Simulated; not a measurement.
## What a trial cell of GaP2 relaxes into

The calculation used an electronic-structure code, DFT PBE, scalar-relativistic, plane waves, PAW. Cutoff 420 eV, Gaussian smearing, Γ-centred meshes. Cell and atoms relax first on a coarse mesh, the cell is then made exact in the group found at 0.06 to 0.08 Å, and last on a converged mesh; the steps can't lower the symmetry of their start. No spin polarisation.

The guess for GaP2 was proposed by analogy with related compounds (R-3m, No. 166). Its size is a guess.

```xyz
6
Lattice="1.8500 1.0681 9.9000 -1.8500 1.0681 9.9000 0.0000 -2.1362 9.9000" Properties=species:S:1:pos:R:3 pbc="T T T"
Ga    0.0000    0.0000    7.6656
Ga    0.0000    0.0000   22.0344
P     0.0000    0.0000    5.3074
P     0.0000    0.0000   24.3926
P     0.0000    0.0000   18.6160
P     0.0000    0.0000   11.0840
```

Energies over the elements count from the elements' standard structures at the same level, with no fitted energy shifts. The references include black phosphorus.

Question: Describe the relaxed structure.

Answer: The symmetry stays R-3m (No. 166). The volume per atom grows by 8.7 %, from 19.6 to 21.3 Å³. The shortest distance goes from 2.25 Å (P–P) to 2.31 Å (Ga–P). Conventional cell: a = 3.837 Å, c = 30.023 Å. Ga is surrounded by 3 P at 2.31 Å and 1 P at 2.49 Å; around P on its first site lie 3 P at 2.38 Å and 1 Ga at 2.49 Å; P on its second site has 3 Ga at 2.31 Å.

```
CELL_PARAMETERS angstrom
1.91845 1.10762 10.00778
-1.91845 1.10762 10.00778
0.00000 -2.21524 10.00778
ATOMIC_POSITIONS crystal
Ga 0.26423 0.26423 0.26423
Ga 0.73577 0.73577 0.73577
P 0.18119 0.18119 0.18119
P 0.81881 0.81881 0.81881
P 0.61966 0.61966 0.61966
P 0.38034 0.38034 0.38034
```

Question: How does it come out in energy, and is it a metal?

Answer:

| Item | Value |
| --- | --- |
| Formation energy | +0.03 eV/atom |
| Gap on the 12×12×12 mesh of the 6-atom cell | 0 eV (a metal) |

The separate elements lie lower, so it is unstable against them.

The last run used Gaussian smearing of 0.10 eV. The k mesh leaves some 4 meV/atom of noise in the energy of each metallic cell. No dispersion correction is applied, so the spacing and binding between layers, chains or molecules are poorly described. The reference form of P is held partly by dispersion forces, which this level lacks. A structure relaxed within its symmetry needn't be a true minimum. Another cell of the same search, in Pnnm, lies 73 meV/atom lower, so this cell isn't the stable form at this level.

Timing: 3 of the runs behind this (PBE cell relaxation; inputs of 6 atoms) took 16 s to 2.4 min of wall time each, on one thread of Intel Xeon 6975P-C (Granite Rapids). Launch command: `dft run input.yaml --threads 1 --pin off --max-ram 2560MiB --backend cpu --events-out ev --progress --plain --runs-dir out`. The hosts were shared, and the program was a development build.
